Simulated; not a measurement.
**NaMnS2: reading a single point**

```xyz
4
Lattice="1.6950 2.9358 0.0000 -1.6950 2.9358 0.0000 0.0000 -1.9572 7.0987" Properties=species:S:1:pos:R:3 pbc="T T T"
Mn    0.0000    0.0000    0.0000
S     0.0000    1.9572    5.8919
Na    0.0000    3.9144    3.4784
S     0.0000    1.9572    1.4197
```

The numbers come from plane-wave PAW DFT: r2SCAN, spin-orbit coupling, 500 eV, 6×6×6 Γ-centred k points, fermi-dirac occupations (width 0.0203 eV). Nothing was relaxed.

Magnetic state (reached from a saved solution, and it need not be the lowest): Mn1 along (0.00, -0.27, 0.96).

(1) Is the cell too large or too small?

(2) Is there a gap?

(3) Which atom feels the largest force, and which way?

(4) How is the charge shared?

Origin: a known structure type with other elements, at an estimated volume, so it need not be a known compound. Caveats: semilocal functionals often miss the gap of such magnets; the k mesh is coarse if the cell is a metal; atoms or cell far from equilibrium.

Results:

(1) The pressure is 8.3 GPa (compression positive), so with the atoms held at these fractions the cell would first expand; the forces are large, so a full relaxation may end otherwise. The principal stresses 1.2, 11.8, 11.8 GPa differ, so its shape would change too.

(2) It is a metal, with about 1.8 states/eV a cell as the mean within 0.25 eV of the Fermi level, mostly S p (53 %) and Mn d (36 %).

(3) The largest is on S2: 2.24 eV/Å, components (0.00, 0.00, -2.24). It makes 122° with the line to a nearest neighbour, Mn1 at 2.30 Å.

(4) Bader charges in e: Na +0.84, Mn +1.34, S -1.11 to -1.07. In the mean Mn gives up most and S takes most.

Timing: the run behind this (4 atoms in its input) took 84 s (wall time) on 2 threads (processor not recorded). The program was a development build.
